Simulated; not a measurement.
The calculation used DFT PBE, scalar-relativistic, plane waves, PAW. Settings: cutoff 420 eV, Γ-centred meshes spaced at most about 0.3 Å⁻¹, and about 0.25 Å⁻¹ or finer for metals (2π included), Gaussian smearing. No spin polarisation.

All energies are static (0 K, no zero-point motion).

Question: Order these relaxed structures of Zr3SiF2 by energy, lowest first, with the energy over the lowest of them.
1.

```xyz
6
Lattice="3.1185 1.8004 4.0483 -3.1185 1.8004 4.0483 0.0000 -3.6009 4.0483" Properties=species:S:1:pos:R:3 pbc="T T T"
Zr   -1.5592    0.9002    2.0241
Zr    1.5592    0.9002    2.0241
Zr    0.0000   -1.8004    2.0241
Si    0.0000    0.0000    0.0000
F     0.0000    0.0000    8.8070
F     0.0000    0.0000    3.3378
```

2.

```xyz
6
Lattice="4.1214 0.0000 0.0000 -2.0607 3.5692 0.0000 0.0000 0.0000 6.9567" Properties=species:S:1:pos:R:3 pbc="T T T"
Zr    0.0000    2.3795    4.6067
Zr    2.0607    1.1897    2.3501
Zr    0.0000    0.0000    0.0000
Si    0.0000    0.0000    3.4784
F     0.0000    2.3795    6.8253
F     2.0607    1.1897    0.1314
```

3.

```xyz
6
Lattice="5.4379 0.0000 0.0000 -2.7189 4.7093 0.0000 0.0000 0.0000 4.6269" Properties=species:S:1:pos:R:3 pbc="T T T"
Zr    0.0000    3.1396    2.3135
Zr    2.7189    1.5698    2.3135
Zr    0.0000    0.0000    2.3135
Si    0.0000    0.0000    0.0000
F     0.0000    3.1396    0.0000
F     2.7189    1.5698    0.0000
```

Answer: 2 (0 meV/atom), 1 (453 meV/atom), 3 (791 meV/atom). Forms: cell 2 P-3m1; cell 1 R-3m; cell 3 P6/mmm. All come from invented guesses.

Cells relaxed within their symmetry can be saddle points. Some structure types and database cells were kept out of the candidates from the start, so a known form may be missing.
